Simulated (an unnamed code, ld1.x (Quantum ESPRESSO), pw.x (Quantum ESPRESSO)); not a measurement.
# Equation-of-state test of one ultrasoft potential (Be (Z = 4))

beryllium (Be), ultrasoft, made with ld1.x (Quantum ESPRESSO) 7.5 (PBE, scalar-relativistic). Core [He], reference 2s2 2p0. Waves: 2s (bound): rcut 1.45, rcutus 2.00 bohr; 2s channel at 3.25 Ry: rcut 1.45, rcutus 2.00 bohr; 2p (bound, empty): rcut 3.10, rcutus 4.30 bohr; 2p channel at 4.25 Ry: rcut 3.10, rcutus 4.30 bohr; 3d channel at 0.05 Ry: rcut 4.20, rcutus 4.60 bohr; 3d channel at 1.65 Ry: rcut 4.20, rcutus 4.60 bohr. Local part: all-electron potential smoothed inside 3.80 bohr (lloc = -1). Core correction: none. Augmentation charge: PSQ, radius 1.40 bohr.

Atomic tests: cutoffs needed: 6 Ry and 8 Ry (the cutoffs (Ry, on a coarse ladder) from which the occupation-weighted sum of valence levels, in a spherical-Bessel basis at the reference potential, stays within 10 and 1 mRy of its value at 400 Ry); ghost test: no extra level below or beside the all-electron valence levels (s, p, d, f tested) (spherical-Bessel basis up to 400 Ry, 20 bohr box); largest excitation error: -216 meV (all-electron minus pseudo) for 2s0 2p1, out of 5 test configurations.

Crystal test: diamond Be in pw.x 7.5, no spin, 9³ k-points, Fermi–Dirac smearing 0.01 Ry, cutoffs 40/320 Ry. The reference is all-electron LAPW (unnamed code) with the same functional, mesh and smearing; V0 and B0 come from Birch–Murnaghan fits to the pressures at five volumes. Errors are pseudo minus all-electron; Δ is the rms difference of the E(V) curves that follow from these fits, minima aligned, over ±6 % about the mean V0. Mesh and smearing are coarse, so the numbers serve the comparison and aren't converged zero-temperature values; the lattice is a test structure that the element need not adopt.

All-electron: a0 = 4.900 Å (V0 = 14.71 Å³/atom), B0 = 43.6 GPa.

Problem. How far does the potential miss the all-electron equation of state?

Solution. mean pressure error (GPa): +18.01. The pressure does not cross zero within the volumes sampled, so no fit is given. The largest radius (4.60 bohr) exceeds half the bond length (2.01 bohr), so the spheres overlap, which is one possible source of error among others. This is a poor potential for the solid.

```json
{"V (Å³/atom)": "14.006", "P all-electron (GPa)": "2.32", "P pseudo (GPa)": "21.47"}
{"V (Å³/atom)": "14.374", "P all-electron (GPa)": "1.04", "P pseudo (GPa)": "19.59"}
{"V (Å³/atom)": "14.743", "P all-electron (GPa)": "-0.10", "P pseudo (GPa)": "17.88"}
{"V (Å³/atom)": "15.112", "P all-electron (GPa)": "-1.12", "P pseudo (GPa)": "16.32"}
{"V (Å³/atom)": "15.480", "P all-electron (GPa)": "-2.04", "P pseudo (GPa)": "14.89"}
```

Problem. At the middle volume, how do free energy and pressure move when the wave cutoff is lowered (ecutrho held at 320 Ry)?

Solution.

```
cutoff (Ry)  shift of F (meV/atom)  shift of P (GPa)
         18                   +0.8             -0.01
         24                   +0.6             -0.00
         32                   +0.2             -0.01
```

The 8 pw.x runs together took about 38 s on one core of a shared server CPU.
